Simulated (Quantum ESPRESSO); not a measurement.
## TePb (Fm-3m): phonons against volume

Wanted: mode Grüneisen parameters of TePb and a free-energy fit over volumes.

Program: Quantum ESPRESSO 7.5. Level of theory: DFT LDA, scalar-relativistic, plane waves, PseudoDojo norm-conserving pseudopotentials. Results are calculated unless marked as measured.

## Step 1: Set-up

It takes space group Fm-3m (No. 225, cubic). Conventional cell: a = 6.462 Å, b = 6.462 Å, c = 6.462 Å, α = 90.00°, β = 90.00°, γ = 90.00°. Nearest to Te lie 6 Pb at 3.23 Å. Nearest to Pb lie 6 Te at 3.23 Å. Farther neighbours and most contacts between anions are not listed.

Structure file:

```cif
data_structure
_symmetry_space_group_name_H-M 'Fm-3m'
_symmetry_Int_Tables_number 225
_cell_length_a 6.4620
_cell_length_b 6.4620
_cell_length_c 6.4620
_cell_angle_alpha 90.000
_cell_angle_beta 90.000
_cell_angle_gamma 90.000
_cell_volume 269.84
loop_
_atom_site_label
_atom_site_type_symbol
_atom_site_symmetry_multiplicity
_atom_site_Wyckoff_symbol
_atom_site_fract_x
_atom_site_fract_y
_atom_site_fract_z
_atom_site_occupancy
Te1 Te 4 b 0.50000 0.00000 0.00000 1
Pb1 Pb 4 a 0.00000 0.00000 0.00000 1
```

## Step 2: A first coarse run

Before spending time, one coarse run tells the gap and the pressure of the starting cell.

The input, probe.in:

```
&control
   calculation = 'scf'
   prefix = 'x'
   outdir = './tmp'
   pseudo_dir = './pseudo'
   tprnfor = .true.
   tstress = .true.
   verbosity = 'high'
/
&system
   ibrav = 0
   nat = 2
   ntyp = 2
   ecutwfc = 82.0
   occupations = 'smearing'
   smearing = 'gaussian'
   degauss = 0.01
/
&electrons
   conv_thr = 1.0d-07
   mixing_beta = 0.7
   electron_maxstep = 100
/
ATOMIC_SPECIES
 Te    127.6000  Te.upf
 Pb    207.2000  Pb.upf
CELL_PARAMETERS angstrom
     0.000000000    3.231000000    3.231000000
     3.231000000    0.000000000    3.231000000
     3.231000000    3.231000000    0.000000000
ATOMIC_POSITIONS crystal
 Te     0.500000000   0.500000000   0.500000000
 Pb     0.000000000   0.000000000   0.000000000
K_POINTS automatic
 6 6 6 0 0 0
```

Started as:

```
OMP_NUM_THREADS=1 mpirun -n 4 pw.x -nk 4 -in probe.in > probe.out
```

What it wrote:

```text
Program PWSCF v.7.5

     This program is part of the open-source Quantum ESPRESSO suite
     for quantum simulation of materials; please cite
         "P. Giannozzi et al., J. Phys.:Condens. Matter 21 395502 (2009);
         "P. Giannozzi et al., J. Phys.:Condens. Matter 29 465901 (2017);
         "P. Giannozzi et al., J. Chem. Phys. 152 154105 (2020);
     in publications or presentations arising from this work. More details at

     Message from routine setup:
     using ibrav=0 with symmetry is DISCOURAGED, use correct ibrav instead

     G-vector sticks info
     --------------------
     sticks:   dense  smooth     PW     G-vecs:    dense   smooth      PW
     Sum        1675    1675    499                45671    45671    6975

     Using Slab Decomposition

     bravais-lattice index     =            0
     lattice parameter (alat)  =       8.6348  a.u.
     unit-cell volume          =     455.2369 (a.u.)^3
     number of atoms/cell      =            2
     number of atomic types    =            2
     number of electrons       =        30.00
     number of Kohn-Sham states=           19
     kinetic-energy cutoff     =      82.0000  Ry
     charge density cutoff     =     328.0000  Ry
     scf convergence threshold =      1.0E-07
     mixing beta               =       0.7000
     number of iterations used =            8  plain     mixing
     Exchange-correlation= SLA  PW   NOGX NOGC
                           (   1   4   0   0   0   0   0)

     celldm(1)=   8.634771  celldm(2)=   0.000000  celldm(3)=   0.000000
     celldm(4)=   0.000000  celldm(5)=   0.000000  celldm(6)=   0.000000

     crystal axes: (cart. coord. in units of alat)
               a(1) = (   0.000000   0.707107   0.707107 )
               a(2) = (   0.707107   0.000000   0.707107 )
               a(3) = (   0.707107   0.707107   0.000000 )

     reciprocal axes: (cart. coord. in units 2 pi/alat)
               b(1) = ( -0.707107  0.707107  0.707107 )
               b(2) = (  0.707107 -0.707107  0.707107 )
               b(3) = (  0.707107  0.707107 -0.707107 )

     PseudoPot. # 1 for Te read from file:
     ./pseudo/Te.upf
     Pseudo is Norm-conserving + core correction, Zval = 16.0
     Using radial grid of 1278 points,  6 beta functions with:
                l(1) =   0
                l(2) =   0
                l(3) =   1
                l(4) =   1
                l(5) =   2
                l(6) =   2

     PseudoPot. # 2 for Pb read from file:
     ./pseudo/Pb.upf
     Pseudo is Norm-conserving + core correction, Zval = 14.0
     Using radial grid of 1638 points,  6 beta functions with:
                l(1) =   0
                l(2) =   0
                l(3) =   1
                l(4) =   1
                l(5) =   2
                l(6) =   2

     atomic species   valence    mass     pseudopotential
     Te               16.00   127.60000     Te( 1.00)
     Pb               14.00   207.20000     Pb( 1.00)

     48 Sym. Ops., with inversion, found

                                    s                        frac. trans.

      isym =  1     identity

 cryst.   s( 1) = (     1          0          0      )
                  (     0          1          0      )
                  (     0          0          1      )

 cart.    s( 1) = (  1.0000000 -0.0000000  0.0000000 )
                  ( -0.0000000  1.0000000  0.0000000 )
                  ( -0.0000000  0.0000000  1.0000000 )

      isym =  2     180 deg rotation - cart. axis [0,0,1]

 cryst.   s( 2) = (     0          1         -1      )
                  (     1          0         -1      )
                  (     0          0         -1      )

 cart.    s( 2) = ( -1.0000000  0.0000000  0.0000000 )
                  (  0.0000000 -1.0000000  0.0000000 )
                  (  0.0000000 -0.0000000  1.0000000 )

      isym =  3     180 deg rotation - cart. axis [0,1,0]

 cryst.   s( 3) = (     0         -1          1      )
                  (     0         -1          0      )
                  (     1         -1          0      )

 cart.    s( 3) = ( -1.0000000 -0.0000000 -0.0000000 )
                  (  0.0000000  1.0000000 -0.0000000 )
                  (  0.0000000  0.0000000 -1.0000000 )

      isym =  4     180 deg rotation - cart. axis [1,0,0]

 cryst.   s( 4) = (    -1          0          0      )
                  (    -1          0          1      )
                  (    -1          1          0      )

 cart.    s( 4) = (  1.0000000  0.0000000 -0.0000000 )
                  ( -0.0000000 -1.0000000 -0.0000000 )
                  ( -0.0000000 -0.0000000 -1.0000000 )

      isym =  5     180 deg rotation - cart. axis [1,1,0]

 cryst.   s( 5) = (    -1          0          1      )
[...]
cart.    s( 5) = ( -0.0000000  1.0000000 -0.0000000 )
[...]
isym =  6     180 deg rotation - cart. axis [1,-1,0]

 cryst.   s( 6) = (     0         -1          0      )
[...]
cart.    s( 6) = (  0.0000000 -1.0000000 -0.0000000 )
[...]
isym =  7      90 deg rotation - cart. axis [0,0,-1]

 cryst.   s( 7) = (     0          1          0      )
[...]
cart.    s( 7) = (  0.0000000  1.0000000  0.0000000 )
[...]
isym =  8      90 deg rotation - cart. axis [0,0,1]

 cryst.   s( 8) = (     1          0         -1      )
[...]
cart.    s( 8) = ( -0.0000000 -1.0000000  0.0000000 )
[...]
isym =  9     180 deg rotation - cart. axis [1,0,1]

 cryst.   s( 9) = (    -1          1          0      )
[...]
cart.    s( 9) = (  0.0000000  0.0000000  1.0000000 )
[...]
isym = 10     180 deg rotation - cart. axis [-1,0,1]

 cryst.   s(10) = (     0          0         -1      )
[...]
cart.    s(10) = ( -0.0000000  0.0000000 -1.0000000 )
[...]
isym = 11      90 deg rotation - cart. axis [0,1,0]

 cryst.   s(11) = (     0          0          1      )
[...]
cart.    s(11) = ( -0.0000000 -0.0000000  1.0000000 )
[...]
isym = 12      90 deg rotation - cart. axis [0,-1,0]

 cryst.   s(12) = (     1         -1          0      )
[...]
cart.    s(12) = (  0.0000000 -0.0000000 -1.0000000 )
[...]
isym = 13     180 deg rotation - cart. axis [0,1,1]

 cryst.   s(13) = (     1          0          0      )
[...]
cart.    s(13) = ( -1.0000000  0.0000000 -0.0000000 )
[...]
1.0000   1.0000   1.0000   1.0000   1.0000   1.0000   1.0000   0.0000
     0.0000   0.0000   0.0000

          k = 0.1179 0.1179-0.1179 (  5744 PWs)   bands (ev):

   -27.3844 -27.3844 -27.3785 -27.3784 -27.3784  -7.9229  -7.9229  -7.9064
    -7.9032  -7.9032  -3.1502   2.2377   7.4416   7.4416   7.7311  11.5262
    11.7865  11.7865  14.3785

     occupation numbers
     1.0000   1.0000   1.0000   1.0000   1.0000   1.0000   1.0000   1.0000
     1.0000   1.0000   1.0000   1.0000   1.0000   1.0000   1.0000   0.0000
     0.0000   0.0000   0.0000

          k = 0.2357 0.2357-0.2357 (  5714 PWs)   bands (ev):

   -27.3843 -27.3843 -27.3783 -27.3782 -27.3782  -7.9310  -7.9310  -7.9054
    -7.8944  -7.8944  -2.5085   0.8727   7.6596   7.6596   8.2833  10.0784
    10.4976  10.4976  15.3074

     occupation numbers
     1.0000   1.0000   1.0000   1.0000   1.0000   1.0000   1.0000   1.0000
     1.0000   1.0000   1.0000   1.0000   1.0000   1.0000   1.0000   0.0000
     0.0000   0.0000   0.0000

          k =-0.3536-0.3536 0.3536 (  5696 PWs)   bands (ev):

   -27.3843 -27.3843 -27.3783 -27.3781 -27.3781  -7.9353  -7.9353  -7.9050
    -7.8898  -7.8898  -1.9594   0.0220   7.8396   7.8396   8.6747   9.3301
     9.9110   9.9110  17.0410

     occupation numbers
     1.0000   1.0000   1.0000   1.0000   1.0000   1.0000   1.0000   1.0000
     1.0000   1.0000   1.0000   1.0000   1.0000   1.0000   0.9997   0.0003
     0.0000   0.0000   0.0000

          k = 0.2357 0.0000-0.0000 (  5753 PWs)   bands (ev):

[...]
12.8369  12.8369  13.3620

     occupation numbers
[...]
0.0000   0.0000   0.0000

          k = 0.3536 0.1179-0.1179 (  5716 PWs)   bands (ev):

[...]
12.0907  12.2223  13.5796

     occupation numbers
[...]
0.0000   0.0000   0.0000

          k =-0.2357-0.4714 0.4714 (  5698 PWs)   bands (ev):

[...]
11.1108  11.9102  15.0268

     occupation numbers
[...]
0.0000   0.0000   0.0000

          k =-0.1179-0.3536 0.3536 (  5710 PWs)   bands (ev):

[...]
10.2950  12.6006  15.5345

     occupation numbers
[...]
0.0000   0.0000   0.0000

          k = 0.0000-0.2357 0.2357 (  5727 PWs)   bands (ev):

[...]
occupation numbers
[...]
k = 0.4714 0.0000-0.0000 (  5714 PWs)   bands (ev):

[...]
occupation numbers
[...]
k =-0.1179-0.5893 0.5893 (  5702 PWs)   bands (ev):

[...]
occupation numbers
[...]
k =-0.0000-0.4714 0.4714 (  5700 PWs)   bands (ev):

[...]
occupation numbers
[...]
k =-0.7071 0.0000 0.0000 (  5706 PWs)   bands (ev):

[...]
occupation numbers
[...]
k =-0.2357-0.4714 0.7071 (  5693 PWs)   bands (ev):

[...]
occupation numbers
[...]
k =-0.1179-0.3536 0.5893 (  5706 PWs)   bands (ev):

   -27.3845 -27.3842 -27.3782 -27.3782 -27.3778  -7.9579  -7.9248  -7.9000
    -7.8975  -7.8842  -1.6668   0.4320   5.3793   5.4885   8.2938  10.1105
[...]
occupation numbers
     1.0000   1.0000   1.0000   1.0000   1.0000   1.0000   1.0000   1.0000
     1.0000   1.0000   1.0000   1.0000   1.0000   1.0000   1.0000   0.0000
[...]
k =-0.7071 0.2357 0.0000 (  5710 PWs)   bands (ev):

   -27.3846 -27.3841 -27.3785 -27.3779 -27.3777  -7.9715  -7.9174  -7.9086
    -7.8903  -7.8806  -1.6017   0.7648   4.5312   5.3562   7.4398  11.4287
[...]
occupation numbers
     1.0000   1.0000   1.0000   1.0000   1.0000   1.0000   1.0000   1.0000
     1.0000   1.0000   1.0000   1.0000   1.0000   1.0000   1.0000   0.0000
[...]
the Fermi energy is     9.0024 ev

!    total energy              =    -349.83945410 Ry
     estimated scf accuracy    <       0.00000010 Ry
     smearing contrib. (-TS)   =      -0.00000063 Ry
     internal energy E=F+TS    =    -349.83945346 Ry

     The total energy is F=E-TS. E is the sum of the following terms:
     one-electron contribution =    -133.91399232 Ry
     hartree contribution      =      81.75397954 Ry
     xc contribution           =     -87.99374966 Ry
     ewald contribution        =    -209.68569103 Ry

     convergence has been achieved in   6 iterations

     Forces acting on atoms (cartesian axes, Ry/au):

     atom    1 type  1   force =    -0.00000000    0.00000000   -0.00000000
     atom    2 type  2   force =     0.00000000   -0.00000000   -0.00000000
     The non-local contrib.  to forces
     atom    1 type  1   force =     0.00000000    0.00000000   -0.00000000
     atom    2 type  2   force =     0.00000000    0.00000000    0.00000000
     The ionic contribution  to forces
     atom    1 type  1   force =    -0.00000000    0.00000000   -0.00000000
     atom    2 type  2   force =    -0.00000000   -0.00000000   -0.00000000
     The local contribution  to forces
     atom    1 type  1   force =     0.00000000    0.00000000    0.00000000
     atom    2 type  2   force =     0.00000000    0.00000000    0.00000000
     The core correction contribution to forces
     atom    1 type  1   force =     0.00000000    0.00000000    0.00000000
     atom    2 type  2   force =    -0.00000000   -0.00000000    0.00000000
     The Hubbard contrib.    to forces
     atom    1 type  1   force =     0.00000000    0.00000000    0.00000000
     atom    2 type  2   force =     0.00000000    0.00000000    0.00000000
     The SCF correction term to forces
     atom    1 type  1   force =    -0.00000000    0.00000000   -0.00000000
     atom    2 type  2   force =     0.00000000   -0.00000000    0.00000000

     Total force =     0.000000     Total SCF correction =     0.000000

     Computing stress (Cartesian axis) and pressure

          total   stress  (Ry/bohr**3)                   (kbar)     P=      -17.07
  -0.00011602  -0.00000000  -0.00000000          -17.07       -0.00       -0.00
  -0.00000000  -0.00011602  -0.00000000           -0.00      -17.07       -0.00
  -0.00000000  -0.00000000  -0.00011602           -0.00       -0.00      -17.07

     kinetic stress (kbar)  39291.89      0.00      0.00
[...]
local   stress (kbar)    889.14      0.00      0.00
[...]
nonloc. stress (kbar) -20670.79     -0.00     -0.00
[...]
hartree stress (kbar)   8805.98      0.00      0.00
[...]
exc-cor stress (kbar)  11389.09      0.00      0.00
[...]
corecor stress (kbar) -17136.45     -0.00      0.00
[...]
ewald   stress (kbar) -22585.92      0.00      0.00
[...]
hubbard stress (kbar)      0.00      0.00      0.00
[...]
DFT-D   stress (kbar)      0.00      0.00      0.00
[...]
XDM     stress (kbar)      0.00      0.00      0.00
[...]
dft-nl  stress (kbar)      0.00      0.00      0.00
                                0.00      0.00      0.00
                                0.00      0.00      0.00

     TS-vdW  stress (kbar)      0.00      0.00      0.00
                                0.00      0.00      0.00
                                0.00      0.00      0.00

     MDB     stress (kbar)      0.00      0.00      0.00
                                0.00      0.00      0.00
                                0.00      0.00      0.00

     3D-RISM stress (kbar)      0.00      0.00      0.00
                                0.00      0.00      0.00
                                0.00      0.00      0.00

     Writing all to output data dir ./tmp/x.save/ :
     XML data file, charge density, pseudopotentials, collected wavefunctions

   JOB DONE.
```

Wall time 7.2 s (4 MPI ranks of Arm Neoverse V1, shared host); 28 s of CPU time.

This step gave:

```
volume per atom   : 33.73 Å³
pressure          : -1.707 GPa
gap on the k-mesh : 0.6554 eV
```

The start is under -1.7 GPa at this level and looks like an insulator or semiconductor on this mesh.

[end of part 1 of 9]

[Logs are printed without paths, hosts, clocks, repeated set-up lines and the standing remarks that a program may print on its own settings, such as how far it seeks lower states.]

[Hosts, paths, dates, database ids (printed as entryN), source tags and the programs' standing remarks are cut or masked in the printed files.]

[A step with changed settings may run another functional than the one named; its input shows which.]

[Of the runs on displaced cells, only some may be shown.]
